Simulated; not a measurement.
# TlGaSe2: a short molecular-dynamics run, part 2 of 2

A trajectory of TlGaSe2, a randomly packed cell with 8 atoms that was not relaxed first: 20 steps of 1 fs under a Nosé-Hoover thermostat at 2000 K.

DFT PBE, plane waves, PAW, scalar-relativistic, no spin polarisation. Earlier steps stand in the parts before.

### 3 The log goes on

Output, continued:

```text
SCF iter   2: F=-52329.762162 eV  HF=-52329.762162 eV  |F-HF|=1.72e-9  |Δ(HF+E_count)|=   6.46e-9  S|Δr|=    0.00e0  Δρ=8.33e-7  dr2=2.34e-9  ethr=6.90e-12  ⟨swp⟩=2.9  Hψ=3654  notcnv=0
SCF 7 converged in 2 iterations: F = -52329.762162 eV  dr2 = 2.34e-9
md step     6: t =     6.00 fs  T =  1952.3 K  F+E_penalty+E_count = -52329.76216186 eV  E_kin = 1.766500 eV  conserved = -52327.99571312 eV  (2 SCF iters)
SCF iter   1: F=—  HF=-52329.755273 eV  |F-HF|=—  |Δ(HF+E_count)|=         —  Δρ=3.84e-6  dr2=3.92e-8  ethr=7.29e-11  ⟨swp⟩=2.3  Hψ=1839  notcnv=0  defer=24
preconditioner: auto → LDOS  [metal: Δε(μ)=0.023 eV  Ē_g=12.105 eV  σ=0.150 eV  W_gap=0.11  n_scr=64 (ndim 8)  ℏωp=21.0 eV  f_vac=0.042  D(μ)=7.18/eV (n_scr^D=50)  β→1.0]
SCF iter   2: F=—  HF=-52329.755273 eV  |F-HF|=—  |Δ(HF+E_count)|=  9.53e-10  S|Δr|=    0.00e0  Δρ=2.32e-6  dr2=1.95e-8  ethr=3.38e-11  ⟨swp⟩=2.0  Hψ=1952  notcnv=0  defer=24
SCF iter   3: F=-52329.755273 eV  HF=-52329.755273 eV  |F-HF|=6.55e-10  |Δ(HF+E_count)|=   5.70e-9  S|Δr|=    0.00e0  Δρ=5.10e-7  dr2=7.86e-10  ethr=6.90e-12  ⟨swp⟩=2.9  Hψ=3580  notcnv=0
SCF 8 converged in 3 iterations: F = -52329.755273 eV  dr2 = 7.86e-10
md step     7: t =     7.00 fs  T =  1944.7 K  F+E_penalty+E_count = -52329.75527278 eV  E_kin = 1.759641 eV  conserved = -52327.99571386 eV  (3 SCF iters)
SCF iter   1: F=—  HF=-52329.748445 eV  |F-HF|=—  |Δ(HF+E_count)|=         —  Δρ=4.40e-6  dr2=5.60e-8  ethr=3.38e-10  ⟨swp⟩=2.3  Hψ=1793  notcnv=0  defer=29
preconditioner: auto → LDOS  [metal: Δε(μ)=0.023 eV  Ē_g=12.108 eV  σ=0.150 eV  W_gap=0.10  n_scr=64 (ndim 8)  ℏωp=21.0 eV  f_vac=0.042  D(μ)=7.19/eV (n_scr^D=50)  β→1.0]
SCF iter   2: F=-52329.748445 eV  HF=-52329.748445 eV  |F-HF|=1.80e-9  |Δ(HF+E_count)|=   9.74e-9  S|Δr|=    0.00e0  Δρ=7.58e-7  dr2=1.44e-9  ethr=6.90e-12  ⟨swp⟩=3.0  Hψ=3801  notcnv=0
SCF 9 converged in 2 iterations: F = -52329.748445 eV  dr2 = 1.44e-9
md step     8: t =     8.00 fs  T =  1937.2 K  F+E_penalty+E_count = -52329.74844492 eV  E_kin = 1.752851 eV  conserved = -52327.99571469 eV  (2 SCF iters)
[... from here on, the SCF cycles and remarks between the steps are left out ...]
md step     9: t =     9.00 fs  T =  1929.8 K  F+E_penalty+E_count = -52329.74166913 eV  E_kin = 1.746125 eV  conserved = -52327.99571555 eV  (3 SCF iters)
md step    10: t =    10.00 fs  T =  1922.4 K  F+E_penalty+E_count = -52329.73493654 eV  E_kin = 1.739454 eV  conserved = -52327.99571638 eV  (8 SCF iters)
md step    11: t =    11.00 fs  T =  1915.1 K  F+E_penalty+E_count = -52329.72823849 eV  E_kin = 1.732831 eV  conserved = -52327.99571739 eV  (2 SCF iters)
md step    12: t =    12.00 fs  T =  1907.8 K  F+E_penalty+E_count = -52329.72156649 eV  E_kin = 1.726248 eV  conserved = -52327.99571836 eV  (3 SCF iters)
md step    13: t =    13.00 fs  T =  1900.6 K  F+E_penalty+E_count = -52329.71491206 eV  E_kin = 1.719699 eV  conserved = -52327.99571900 eV  (2 SCF iters)
md step    14: t =    14.00 fs  T =  1893.4 K  F+E_penalty+E_count = -52329.70826684 eV  E_kin = 1.713176 eV  conserved = -52327.99571969 eV  (4 SCF iters)
md step    15: t =    15.00 fs  T =  1886.2 K  F+E_penalty+E_count = -52329.70162240 eV  E_kin = 1.706672 eV  conserved = -52327.99572043 eV  (2 SCF iters)
md step    16: t =    16.00 fs  T =  1879.0 K  F+E_penalty+E_count = -52329.69497027 eV  E_kin = 1.700178 eV  conserved = -52327.99572156 eV  (2 SCF iters)
md step    17: t =    17.00 fs  T =  1871.9 K  F+E_penalty+E_count = -52329.68830191 eV  E_kin = 1.693689 eV  conserved = -52327.99572252 eV  (3 SCF iters)
md step    18: t =    18.00 fs  T =  1864.7 K  F+E_penalty+E_count = -52329.68160867 eV  E_kin = 1.687196 eV  conserved = -52327.99572324 eV  (2 SCF iters)
md step    19: t =    19.00 fs  T =  1857.5 K  F+E_penalty+E_count = -52329.67488179 eV  E_kin = 1.680693 eV  conserved = -52327.99572391 eV  (2 SCF iters)
iter 1 solved again at ethr=1.04e-6 eV; its pass at ethr=3.10e-3 eV (dr2=1.21e-3 eV) is discarded
SCF iter   1: F=—  HF=-52329.668432 eV  |F-HF|=—  |Δ(HF+E_count)|=         —  Δρ=5.75e-4  dr2=1.19e-3  ethr=1.04e-6  ⟨swp⟩=2.0  Hψ=4443  notcnv=0
preconditioner: auto → LDOS  [metal: Δε(μ)=0.003 eV  Ē_g=12.144 eV  σ=0.150 eV  W_gap=0.02  n_scr=64 (ndim 8)  ℏωp=21.0 eV  f_vac=0.049  D(μ)=7.61/eV (n_scr^D=60)  β→1.0]
SCF iter   2: F=—  HF=-52329.668334 eV  |F-HF|=—  |Δ(HF+E_count)|=   9.72e-5  S|Δr|=    0.00e0  Δρ=3.81e-4  dr2=5.70e-4  ethr=1.03e-6  ⟨swp⟩=2.0  Hψ=1729  notcnv=0
SCF iter   3: F=—  HF=-52329.668174 eV  |F-HF|=—  |Δ(HF+E_count)|=   1.60e-4  S|Δr|=    0.00e0  Δρ=8.98e-5  dr2=5.77e-5  ethr=4.91e-7  ⟨swp⟩=2.0  Hψ=1342  notcnv=0
SCF iter   4: F=—  HF=-52329.668154 eV  |F-HF|=—  |Δ(HF+E_count)|=   2.00e-5  S|Δr|=    0.00e0  Δρ=4.95e-5  dr2=1.49e-5  ethr=4.97e-8  ⟨swp⟩=2.0  Hψ=1142  notcnv=0
SCF iter   5: F=—  HF=-52329.668151 eV  |F-HF|=—  |Δ(HF+E_count)|=   3.36e-6  S|Δr|=    0.00e0  Δρ=2.17e-5  dr2=2.80e-6  ethr=1.29e-8  ⟨swp⟩=2.0  Hψ=1353  notcnv=0
SCF iter   6: F=—  HF=-52329.668113 eV  |F-HF|=—  |Δ(HF+E_count)|=   3.84e-5  S|Δr|=    0.00e0  Δρ=1.02e-5  dr2=4.46e-7  ethr=2.42e-9  ⟨swp⟩=2.0  Hψ=1418  notcnv=0
SCF iter   7: F=—  HF=-52329.668112 eV  |F-HF|=—  |Δ(HF+E_count)|=   8.76e-8  S|Δr|=    0.00e0  Δρ=4.29e-6  dr2=1.00e-7  ethr=3.84e-10  ⟨swp⟩=2.0  Hψ=1398  notcnv=0
SCF iter   8: F=—  HF=-52329.668112 eV  |F-HF|=—  |Δ(HF+E_count)|=   3.36e-9  S|Δr|=    0.00e0  Δρ=1.36e-6  dr2=1.13e-8  ethr=8.62e-11  ⟨swp⟩=2.0  Hψ=1214  notcnv=0
SCF iter   9: F=-52329.668112 eV  HF=-52329.668112 eV  |F-HF|=7.35e-10  |Δ(HF+E_count)|=  6.62e-10  S|Δr|=    0.00e0  Δρ=4.56e-7  dr2=1.15e-9  ethr=6.90e-12  ⟨swp⟩=3.7  Hψ=2785  notcnv=0
SCF 21 converged in 9 iterations: F = -52329.668112 eV  dr2 = 1.15e-9
md step    20: t =    20.00 fs  T =  1850.3 K  F+E_penalty+E_count = -52329.66811245 eV  E_kin = 1.674170 eV  conserved = -52327.99572460 eV  (9 SCF iters)
SCF converged after 9 iterations
Stability not checked: this state was not tested for a lower state beside it, because cold or Methfessel-Paxton smearing, or corrected tetrahedra, fill the levels in a way that the test cannot read (fill_not_monotonic; see scf.lower_state_search)
Free energy (F): -52329.668112 eV
Harris-Foulkes:  -52329.668112 eV  (|F-HF|=7.35e-10)
Internal energy: -52329.658221 eV  (E = F + TS)
E sigma→0 (E₀):  -52329.664815 eV
Entropy (-TS):   -0.009891 eV (-1.236 meV/atom)
Fermi energy:    6.305434 eV
--- Per-component energies (eV) ---
  E_band       = -1851.186369
  E_kinetic    = 1354.313953
  E_local      = -16698.282990  (includes V_loc(G=0)·N_el)
  E_nonlocal   = -903.074084
  E_hartree    = 7827.565348
  E_xc         = -1009.337985
  E_vxc        = -781.915812  (∫ρ·V_xc dr)
  E_paw        = -31941.806121  (= ΣΔE_a)
  E_vpaw       = -477.355195  (= ΣTr[D̂ρ^β])
  E_aug_tail   = -0.002530  (compensation charges beyond the density's cutoff)
  E_ewald      = -10959.033811
  E_smearing   = -0.009891  (= −TS)
  E_closure    = -0.000000  (closes the sum)
  Σ components = -52329.668112   (vs F -52329.668112, Δ=0.00e0)
--- Forces (eV/Å), atoms counted from 1 ---
  atom   1  Tl     0.24828226    -0.62658933    -0.26649967
  atom   2  Tl    -0.26581356     0.44469138    -0.17111303
  atom   3  Ga    -0.35932475     0.08989274    -0.40143973
  atom   4  Ga     0.28430716     0.31529572    -0.33068059
  atom   5  Se     0.03426179    -0.54301243     0.24343731
  atom   6  Se    -0.46532010    -0.11400510     0.15514258
  atom   7  Se    -0.01681354     0.26613294     0.54665543
  atom   8  Se     0.54042360     0.16759518     0.22451965
  max |Σ_I F_I| component: 2.19e-5 eV/Å
--- MD trajectory: 20 steps, t = 0.0 → 20.0 fs ---
  final state: T = 1850.3 K   F+E_penalty+E_count = -52329.66811245 eV   E_kin = 1.674170 eV
  conserved energy: peak-to-peak 1.739e-5 eV (2.173e-6 eV/atom) over 20.0 fs
```

It took 5.1 min on 2 threads of an Arm CPU, shared host; peak memory 0.71 GiB.

### 4 The trajectory

The trajectory, step by step (energies from step 0); msd is the mean square displacement from the start, the centre of mass held:

| time (fs) | T (K) | potential energy change (meV/atom) | conserved energy change (meV/atom) | msd Ga (Å²) | msd Se (Å²) | msd Tl (Å²) |
| --- | --- | --- | --- | --- | --- | --- |
| 0.0 | 2000 | 0.0 | 0.00 | 0.000 | 0.000 | 0.000 |
| 1.0 | 1992 | 0.9 | 0.00 | 0.000 | 0.000 | 0.000 |
| 2.0 | 1984 | 1.9 | 0.00 | 0.000 | 0.000 | 0.000 |
| 3.0 | 1976 | 2.8 | 0.00 | 0.000 | 0.000 | 0.000 |
| 4.0 | 1968 | 3.6 | 0.00 | 0.001 | 0.001 | 0.000 |
| 5.0 | 1960 | 4.5 | 0.00 | 0.001 | 0.001 | 0.001 |
| 6.0 | 1952 | 5.4 | 0.00 | 0.002 | 0.002 | 0.001 |
| 7.0 | 1945 | 6.3 | 0.00 | 0.003 | 0.002 | 0.001 |
| 8.0 | 1937 | 7.1 | 0.00 | 0.004 | 0.003 | 0.002 |
| 9.0 | 1930 | 8.0 | 0.00 | 0.004 | 0.004 | 0.002 |
| 10.0 | 1922 | 8.8 | 0.00 | 0.006 | 0.005 | 0.003 |
| 11.0 | 1915 | 9.6 | 0.00 | 0.007 | 0.006 | 0.003 |
| 12.0 | 1908 | 10.5 | 0.00 | 0.008 | 0.007 | 0.004 |
| 13.0 | 1901 | 11.3 | 0.00 | 0.009 | 0.008 | 0.005 |
| 14.0 | 1893 | 12.1 | 0.00 | 0.011 | 0.009 | 0.006 |
| 15.0 | 1886 | 13.0 | 0.00 | 0.012 | 0.010 | 0.006 |
| 16.0 | 1879 | 13.8 | 0.00 | 0.014 | 0.012 | 0.007 |
| 17.0 | 1872 | 14.6 | 0.00 | 0.016 | 0.013 | 0.008 |
| 18.0 | 1865 | 15.5 | 0.00 | 0.018 | 0.015 | 0.009 |
| 19.0 | 1857 | 16.3 | 0.00 | 0.020 | 0.016 | 0.010 |
| 20.0 | 1850 | 17.2 | 0.00 | 0.022 | 0.018 | 0.011 |

time (fs), T (K) and a bar:
```
      0.0       2000 ##############################
      1.0       1992 ############################
      2.0       1984 ###########################
      3.0       1976 #########################
      4.0       1968 ########################
      5.0       1960 ######################
      6.0       1952 ####################
      7.0       1945 ###################
      8.0       1937 #################
      9.0       1930 ################
     10.0       1922 ##############
     11.0       1915 #############
     12.0       1908 ############
     13.0       1901 ##########
     14.0       1893 #########
     15.0       1886 #######
     16.0       1879 ######
     17.0       1872 ####
     18.0       1865 ###
     19.0       1857 #
     20.0       1850
```

Pair distribution over the second half of the run:

| r (Å) | g Se–Se |
| --- | --- |
| 0.68 | 0.00 |
| 0.84 | 0.00 |
| 1.00 | 0.00 |
| 1.16 | 0.00 |
| 1.32 | 0.00 |
| 1.48 | 0.00 |
| 1.64 | 0.00 |
| 1.80 | 0.00 |
| 1.96 | 0.00 |
| 2.12 | 0.00 |
| 2.28 | 0.00 |
| 2.44 | 0.00 |
| 2.60 | 0.00 |
| 2.76 | 0.00 |
| 2.92 | 3.15 |

### 5 Frames from the trajectory

Extended XYZ, with forces in eV/Å:

```xyz
8
Lattice="6.132 -0.301 0.013 0.788 6.000 0.320 -0.089 0.092 6.427" Properties=species:S:1:pos:R:3:forces:R:3 pbc="T T T" time_fs=2.0 T=1984 dE=0.0148
Tl    2.204    5.437    1.762    0.210   -0.309   -0.016
Tl    5.381    1.737    1.835   -0.220    0.323   -0.096
Ga    3.312    0.861    5.444   -0.341    0.111   -0.418
Ga    5.653    2.902    5.239    0.279    0.179   -0.450
Se    5.157    4.785    2.870    0.077   -0.554    0.319
Se    2.529    3.820    5.478   -0.377   -0.153   -0.010
Se    2.328    2.302    2.701    0.029    0.101    0.593
Se    0.491    0.454    4.343    0.343    0.303    0.079
8
Lattice="6.132 -0.301 0.013 0.788 6.000 0.320 -0.089 0.092 6.427" Properties=species:S:1:pos:R:3:forces:R:3 pbc="T T T" time_fs=5.0 T=1960 dE=0.0362
Tl    2.216    5.449    1.773    0.218   -0.351   -0.049
Tl    5.370    1.736    1.835   -0.229    0.344   -0.107
Ga    3.305    0.867    5.440   -0.345    0.108   -0.416
Ga    5.653    2.873    5.236    0.281    0.200   -0.432
Se    5.169    4.797    2.869    0.078   -0.551    0.305
Se    2.536    3.835    5.473   -0.395   -0.149    0.022
Se    2.309    2.281    2.693    0.012    0.114    0.577
Se    0.494    0.441    4.333    0.379    0.285    0.102
8
Lattice="6.132 -0.301 0.013 0.788 6.000 0.320 -0.089 0.092 6.427" Properties=species:S:1:pos:R:3:forces:R:3 pbc="T T T" time_fs=8.0 T=1937 dE=0.0569
Tl    2.228    5.460    1.784    0.225   -0.396   -0.086
Tl    5.359    1.734    1.835   -0.237    0.364   -0.120
Ga    3.298    0.873    5.435   -0.348    0.104   -0.414
Ga    5.652    2.843    5.233    0.283    0.223   -0.413
Se    5.182    4.809    2.869    0.076   -0.548    0.291
Se    2.543    3.850    5.468   -0.412   -0.145    0.051
Se    2.291    2.260    2.687    0.000    0.133    0.564
Se    0.497    0.429    4.324    0.413    0.265    0.125
8
Lattice="6.132 -0.301 0.013 0.788 6.000 0.320 -0.089 0.092 6.427" Properties=species:S:1:pos:R:3:forces:R:3 pbc="T T T" time_fs=10.0 T=1922 dE=0.0704
Tl    2.236    5.468    1.791    0.230   -0.428   -0.112
Tl    5.352    1.734    1.835   -0.242    0.378   -0.128
Ga    3.293    0.878    5.432   -0.351    0.102   -0.412
Ga    5.652    2.823    5.230    0.283    0.238   -0.400
Se    5.191    4.816    2.868    0.073   -0.547    0.283
Se    2.547    3.860    5.465   -0.423   -0.142    0.070
Se    2.278    2.246    2.683   -0.007    0.148    0.557
Se    0.500    0.421    4.318    0.436    0.250    0.141
8
Lattice="6.132 -0.301 0.013 0.788 6.000 0.320 -0.089 0.092 6.427" Properties=species:S:1:pos:R:3:forces:R:3 pbc="T T T" time_fs=12.0 T=1908 dE=0.0838
Tl    2.244    5.476    1.798    0.234   -0.462   -0.139
Tl    5.345    1.733    1.835   -0.247    0.392   -0.137
Ga    3.288    0.882    5.428   -0.353    0.100   -0.410
Ga    5.652    2.804    5.227    0.284    0.254   -0.386
Se    5.199    4.823    2.868    0.069   -0.546    0.275
Se    2.551    3.870    5.461   -0.433   -0.138    0.088
Se    2.266    2.232    2.679   -0.011    0.165    0.552
Se    0.502    0.413    4.312    0.458    0.235    0.157
8
Lattice="6.132 -0.301 0.013 0.788 6.000 0.320 -0.089 0.092 6.427" Properties=species:S:1:pos:R:3:forces:R:3 pbc="T T T" time_fs=15.0 T=1886 dE=0.1037
Tl    2.256    5.487    1.809    0.240   -0.518   -0.183
Tl    5.333    1.732    1.835   -0.255    0.412   -0.149
Ga    3.280    0.888    5.422   -0.356    0.096   -0.407
Ga    5.652    2.775    5.223    0.285    0.277   -0.366
Se    5.212    4.834    2.868    0.059   -0.544    0.263
Se    2.557    3.885    5.456   -0.447   -0.130    0.114
Se    2.247    2.212    2.674   -0.016    0.197    0.547
Se    0.507    0.401    4.304    0.490    0.211    0.181
8
Lattice="6.132 -0.301 0.013 0.788 6.000 0.320 -0.089 0.092 6.427" Properties=species:S:1:pos:R:3:forces:R:3 pbc="T T T" time_fs=18.0 T=1865 dE=0.1237
Tl    2.268    5.498    1.820    0.245   -0.581   -0.232
Tl    5.322    1.731    1.836   -0.261    0.432   -0.162
Ga    3.271    0.895    5.415   -0.358    0.092   -0.404
Ga    5.653    2.746    5.218    0.285    0.300   -0.345
Se    5.225    4.843    2.869    0.045   -0.544    0.251
Se    2.562    3.900    5.452   -0.458   -0.121    0.139
Se    2.228    2.191    2.669   -0.018    0.236    0.546
Se    0.512    0.390    4.295    0.521    0.186    0.207
8
Lattice="6.132 -0.301 0.013 0.788 6.000 0.320 -0.089 0.092 6.427" Properties=species:S:1:pos:R:3:forces:R:3 pbc="T T T" time_fs=20.0 T=1850 dE=0.1372
Tl    2.276    5.505    1.827    0.248   -0.627   -0.267
Tl    5.315    1.731    1.835   -0.266    0.445   -0.171
Ga    3.265    0.899    5.411   -0.359    0.090   -0.401
Ga    5.654    2.727    5.214    0.284    0.315   -0.331
Se    5.234    4.850    2.869    0.034   -0.543    0.243
Se    2.566    3.909    5.449   -0.465   -0.114    0.155
Se    2.216    2.178    2.667   -0.017    0.266    0.547
Se    0.515    0.383    4.290    0.540    0.168    0.225
```

### 6 Outcome

This closing draws on all 2 parts.

| quantity | value |
| --- | --- |
| length | 20 steps of 1 fs |
| temperature, first and last step | 2000 and 1850 K |
| temperature, second half | mean 1886 K, from 1850 to 1922 K |
| potential energy, second half | +13 meV/atom from the start |
| largest change of the conserved energy | 0.00 meV/atom |
| mean square displacement, second half | Ga 0.013, Se 0.011, Tl 0.007 Å² |

In words: Against a set 2000 K the second half averages 1886 K with a spread of 23 K (in equilibrium 8 atoms would scatter by about 617 K, over a far longer run). The conserved energy strays from its start by at most 0.00 meV/atom, under 0.1 % of the mean kinetic energy, which is good for a step of 1 fs. Over the second half Ga atoms stand 0.1 Å (root mean square) from where they began, and the farthest move is 0.2 Å. A run of 20 fs with 8 atoms shows the motion but fixes no equilibrium value.
